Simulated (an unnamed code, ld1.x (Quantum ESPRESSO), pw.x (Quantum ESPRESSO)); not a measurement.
**Cd: does the TM potential hold in the solid?**

- Element: cadmium
- Generator: ld1.x (Quantum ESPRESSO) 7.5
- Type: norm-conserving Troullier–Martins (Kleinman–Bylander form)
- Functional: PBEsol
- Relativity: scalar-relativistic
- Frozen core: [Kr]
- Valence charge: 12
- Reference configuration: 4d10 5s1.5 5p0 (charge +0.5)
- Partial waves: 5p (bound, empty): rc 2.70 bohr; 4d (bound): rc 1.75 bohr; 4f channel at -0.2 Ry: rc 2.75 bohr; 5s (bound): rc 2.25 bohr
- Local potential: the s channel
- Core correction: a·sin(br)/r model core, default radius (core density twice the valence density)

Atomic tests: cutoffs needed: 70 Ry and 110 Ry (the cutoffs (Ry, on a coarse ladder) from which the occupation-weighted sum of valence levels, in a spherical-Bessel basis at the reference potential, stays within 10 and 1 mRy of its value at 400 Ry); ghost test: no extra level below or beside the all-electron valence levels (p, d, f, s tested) (spherical-Bessel basis up to 400 Ry, 20 bohr box); largest excitation error: -1010 meV (all-electron minus pseudo) for 4d8 5s0 5p0, out of 7 test configurations.

Crystal test: fcc Cd in pw.x 7.5, no spin, 13³ k-points, Fermi–Dirac smearing 0.01 Ry, cutoffs 135/540 Ry. The reference is all-electron LAPW (unnamed code) with the same functional, mesh and smearing; V0 and B0 come from Birch–Murnaghan fits to the pressures at five volumes. Errors are pseudo minus all-electron; Δ is the rms difference of the E(V) curves that follow from these fits, minima aligned, over ±6 % about the mean V0. Mesh and smearing are coarse, so the numbers serve the comparison and aren't converged zero-temperature values; the lattice is a test structure that the element need not adopt.

```json
{"V (Å³/atom)": "19.965", "P all-electron (GPa)": "3.22", "P pseudo (GPa)": "4.63"}
{"V (Å³/atom)": "20.491", "P all-electron (GPa)": "1.39", "P pseudo (GPa)": "2.65"}
{"V (Å³/atom)": "21.016", "P all-electron (GPa)": "-0.16", "P pseudo (GPa)": "0.98"}
{"V (Å³/atom)": "21.541", "P all-electron (GPa)": "-1.47", "P pseudo (GPa)": "-0.42"}
{"V (Å³/atom)": "22.067", "P all-electron (GPa)": "-2.56", "P pseudo (GPa)": "-1.61"}
```

All-electron: a0 = 4.377 Å (V0 = 20.96 Å³/atom), B0 = 57.7 GPa.

Pseudopotential: mean pressure error (GPa): +1.16; a0 (Å): 4.405; a0 error (%): +0.66; B0 error (%): -3.8; Δ (meV/atom): 5.2. This is a poor potential for the solid.

At the middle volume, how do free energy and pressure move when the wave cutoff is lowered (ecutrho kept at four times it)?

| cutoff (Ry) | shift of F (meV/atom) | shift of P (GPa) |
| --- | --- | --- |
| 61 | +255.4 | -17.97 |
| 81 | +22.9 | +0.04 |
| 108 | +7.2 | -0.32 |

Input at the middle volume:

```
&control
  calculation='scf', prefix='x', pseudo_dir='./', outdir='./tmp', tstress=.true., disk_io='none'
/
&system
  ibrav=0, nat=1, ntyp=1, ecutwfc=135, ecutrho=540, nbnd=14,
  occupations='smearing', smearing='fd', degauss=0.01
/
&electrons
  conv_thr=1e-09, mixing_beta=0.4, electron_maxstep=70
/
ATOMIC_SPECIES
Cd 1.0 Cd.UPF
CELL_PARAMETERS angstrom
  0.00000000 2.19031556 2.19031556
  2.19031556 0.00000000 2.19031556
  2.19031556 2.19031556 0.00000000
ATOMIC_POSITIONS crystal
Cd 0.0000 0.0000 0.0000
K_POINTS automatic
13 13 13 0 0 0
```

```bash
pw.x < Cd.scf.in > Cd.scf.out
```

Lines of the output:

```
Message from routine setup:
     using ibrav=0 with symmetry is DISCOURAGED, use correct ibrav instead
     lattice parameter (alat)  =       5.8536  a.u.
     unit-cell volume          =     141.8230 (a.u.)^3
     number of electrons       =        12.00
     number of Kohn-Sham states=           14
     kinetic-energy cutoff     =     135.0000  Ry
     charge density cutoff     =     540.0000  Ry
     scf convergence threshold =      1.0E-09
     Exchange-correlation= PBESOL
     number of k points=    84  Fermi-Dirac smearing, width (Ry)=  0.0100
     iteration #  1     ecut=   135.00 Ry     beta= 0.40
     total energy              =    -113.72711331 Ry
     estimated scf accuracy    <       0.41256612 Ry
     iteration #  2     ecut=   135.00 Ry     beta= 0.40
     total energy              =    -113.79369227 Ry
     estimated scf accuracy    <       0.00842015 Ry
     iteration #  3     ecut=   135.00 Ry     beta= 0.40
     total energy              =    -113.79512433 Ry
     estimated scf accuracy    <       0.00067964 Ry
     iteration #  4     ecut=   135.00 Ry     beta= 0.40
     total energy              =    -113.79514678 Ry
     estimated scf accuracy    <       0.00003082 Ry
     iteration #  5     ecut=   135.00 Ry     beta= 0.40
     total energy              =    -113.79515126 Ry
     estimated scf accuracy    <       0.00000030 Ry
     iteration #  6     ecut=   135.00 Ry     beta= 0.40
     total energy              =    -113.79515109 Ry
     estimated scf accuracy    <       0.00000060 Ry
     iteration #  7     ecut=   135.00 Ry     beta= 0.40
     total energy              =    -113.79515126 Ry
     estimated scf accuracy    <       0.00000002 Ry
     iteration #  8     ecut=   135.00 Ry     beta= 0.40
     the Fermi energy is    11.9693 ev
!    total energy              =    -113.79515126 Ry
     estimated scf accuracy    <          1.5E-10 Ry
     smearing contrib. (-TS)   =      -0.00156324 Ry
     The total energy is F=E-TS. E is the sum of the following terms:
     one-electron contribution =     -15.40780223 Ry
     hartree contribution      =      19.97576323 Ry
     xc contribution           =     -38.60741269 Ry
     ewald contribution        =     -79.75413633 Ry
     convergence has been achieved in   8 iterations
          total   stress  (Ry/bohr**3)                   (kbar)     P=        9.80
     Message from routine punch:
     Nothing written, as per user request (disk_io='none')
```

The run at the middle volume (84 k-points, 8 iterations) took about 60 s on one core of a shared host (Neoverse-V1, 64 threads, 503 GiB, load 23).
